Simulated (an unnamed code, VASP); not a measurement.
## Two plane-wave programs on KI

File INCAR:

```
PREC = Accurate
ENCUT = 600
EDIFF = 1E-6
ISMEAR = 0
SIGMA = 0.1
LREAL = False
LASPH = True
NELM = 60
ALGO = Normal
ISIF = 3
LWAVE = False
LCHARG = False
GGA = PE
IBRION = 2
NSW = 90
EDIFFG = -0.04
```

KPOINTS

```
regular mesh
0
Gamma
  4 4 4
```

The input POSCAR:

```
KI
1.0
    4.9130351755      0.0000000000      0.0000000000
    0.0000000000      4.9130351755      0.0000000000
    0.0000000000      0.0000000000      5.5531068569
K I
1 1
Direct
    0.0000000000      0.0000000000      0.5000000000
    0.5000000000      0.5000000000      0.5000000000
```

Input for the unnamed code:

```yaml
crystal:
  lattice:
    - [4.9130351755, 0.0, 0.0]
    - [0.0, 4.9130351755, 0.0]
    - [0.0, 0.0, 5.5531068569]
  atoms:
    - { symbol: K, position: [0.0, 0.0, 0.5] }
    - { symbol: I, position: [0.5, 0.5, 0.5] }
basis:
  ecutwfc: 420
kpoints:
  mp_grid: { grid: [4, 4, 4] }
hamiltonian:
  xc: pbe
scf:
  occupations: { method: gaussian, width: 0.1 }
  lower_state_search: "off"
output:
  forces: true
  stress: true
  eigenvalues: true
relax:
  adjacent_minimum: "off"
  f_tol: 0.04
  max_steps: 70
  cell: { stress_tol: 0.4 }
```

Alike in both runs: task relaxation of cell and atoms; functional PBE; k mesh 4 × 4 × 4; occupations gaussian, width 0.1 eV; no spin polarisation.

```csv
,VASP,unnamed code
version,VASP 6.6.1,unnamed code
potentials or method,"VASP PAW PBE potentials, release 64 (K_sv, I)","scalar-relativistic, plane waves, PAW"
plane-wave cutoff (eV),600,420
valence electrons in the cell,16,26
```

```csv
,VASP,unnamed code,unnamed code less VASP
"gap on the k mesh at the Fermi level, each at its own relaxed structure (eV)",3.62,3.33,-0.296
relaxed volume (Å³/atom),82.87,67.02,-15.851
relaxed cell length with the largest relative difference (Å),6.890,5.553,-1.3373
energy change over the relaxation (meV/atom),-8,0,+7.8
```

One of these differences is far larger than is usual between the two programs; its cause wasn't traced. The two sets of potentials don't hold the same shells in valence.

Caveats: the volume moved by over 15 % (VASP); spin-orbit coupling is left out, which moves the levels of the heavy elements. A k mesh can miss the band edges.

Cost of the runs:

|  | unnamed code | VASP |
| --- | --- | --- |
| wall time | 9.7 s | not given |
| run on | 1 thread | 1 core |
| processor | Intel Xeon Platinum 8259CL (Skylake/Cascade Lake) | Intel Xeon Platinum 8559C (Emerald Rapids) |
| launch command | `dft run input.yaml --threads 1 --pin off --max-ram 2560MiB --backend cpu --events-out ev --progress --plain --runs-dir out` | `mpirun -np 1 vasp_std > vasp.out` |

Each run was timed once on a shared host, so it is rough. The unnamed code's time covers its whole relaxation, of 2 steps. The unnamed code was a development build. These times show the scale of the cost.
